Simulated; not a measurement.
Energy ranking of TiW3C4 structures

All numbers below come from DFT PBE, scalar-relativistic, plane waves, PAW. Settings: cutoff 420 eV, Γ-centred meshes spaced at most about 0.3 Å⁻¹, and about 0.25 Å⁻¹ or finer for metals (2π included), Gaussian smearing. Spin is collinear in cells that carry moments; the others ran without spin or lost their moments.

Formation energies are uncorrected and refer to the elements' standard structures at the same level.

These are static total energies at zero pressure. Larger cells and other orderings weren't all tried, so the list isn't exhaustive. The k mesh leaves some 4 meV/atom of noise in the energy of each metallic cell. Spin–orbit coupling, which can matter for W, is left out. The reference form of C is held partly by dispersion forces, which this level lacks. The magnetic state reached may not be the lowest.

Invented guesses were relaxed alike, and ends that match in structure, energy and magnetic state were merged. ΔE counts from the first row. Coordination counts C atoms around Ti and W (those within 1.25 times the shortest such distance or 1.15 times the sum of covalent radii). The ends were matched against large subsets of the Crystallography Open Database and the Materials Project, so a missing match doesn't prove that a structure is unreported.

| # | reached from | type and space group | atoms | Å³/atom | coordination | ΔE (meV/atom) | gap on mesh (eV) | moments | in databases |
| --- | --- | --- | --- | --- | --- | --- | --- | --- | --- |
| 1 | Ti and W ordered on tungsten carbide sites | P-6m2 (No. 187) | 8 | 10.6 | Ti 6, W 6 | 0 | 0.00 | parallel, 0.3 μB | no match |
| 2 | Ti and W ordered on tungsten carbide sites | P-6m2 (No. 187) | 8 | 10.6 | Ti 6, W 6 | 61 | 0.00 | none | no match |
| 3 | Ti and W ordered on rock salt sites | Pm-3m (No. 221) | 8 | 10.4 | Ti 6, W 6 | 63 | 0.00 | none | no match |
| 4 | Ti and W ordered on rock salt sites | P4/mmm (No. 123) | 8 | 10.4 | Ti 6, W 6 | 84 | 0.00 | none | no match |

The lowest: Space group P-6m2 (No. 187), hexagonal, a = 2.940 Å, c = 11.303 Å. Ti has 6 C at 2.24 Å, 2 W at 2.80 Å and 6 Ti at 2.94 Å; around W on a site of symmetry 3m lie 6 C at 2.16–2.23 Å, 1 Ti at 2.80 Å and 7 W at 2.85–2.94 Å; W on a site of symmetry -6m2 is surrounded by 6 C at 2.20 Å and 8 W at 2.85–2.94 Å; C on its first site has 3 W at 2.16 Å and 3 Ti at 2.24 Å; around C on its second site lie 6 W at 2.20–2.23 Å. Its energy over the elements is −0.15 eV/atom. It lies below the elements, which doesn't yet make it stable against other compounds or structures. An observed structure of this formula, if there is one, may be missing.

```xyz
8
Lattice="2.9395 0.0000 0.0000 -1.4698 2.5457 0.0000 0.0000 0.0000 11.3035" Properties=species:S:1:pos:R:3 pbc="T T T"
Ti    0.0000    0.0000    0.0000
W     0.0000    0.0000    8.5047
W     0.0000    0.0000    2.7988
W     0.0000    0.0000    5.6517
C     1.4698    0.8486    9.8478
C     1.4698    0.8486    1.4557
C     1.4698    0.8486    4.2445
C     1.4698    0.8486    7.0590
```

The second: Space group P-6m2 (No. 187), hexagonal, a = 5.883 Å, c = 2.823 Å. Ti has 6 C at 2.24 Å, 2 Ti at 2.82 Å and 6 W at 2.94 Å; W has 6 C at 2.19–2.22 Å, 6 W at 2.82–2.97 Å and 2 Ti at 2.94 Å; C on a site of symmetry mm2 is surrounded by 4 W at 2.19 Å and 2 Ti at 2.24 Å; C on a site of symmetry -6m2 has 6 W at 2.22 Å. Counting C atoms around Ti and W, the first and the second both have Ti 6, W 6. Shaken at random and relaxed again, row 2 came back. Cells without such a test can be saddle points.

```
CELL_PARAMETERS angstrom
5.88273 0.00000 0.00000
-2.94136 5.09459 0.00000
0.00000 0.00000 2.82304
ATOMIC_POSITIONS crystal
Ti 0.00000 0.00000 0.00000
W 0.50151 0.00303 0.00000
W 0.50151 0.49849 0.00000
W 0.99697 0.49849 0.00000
C 0.82965 0.17035 0.50000
C 0.82965 0.65930 0.50000
C 0.34070 0.17035 0.50000
C 0.33333 0.66667 0.50000
```

Some types were kept out of the candidates beforehand, so the set may lack a known form.
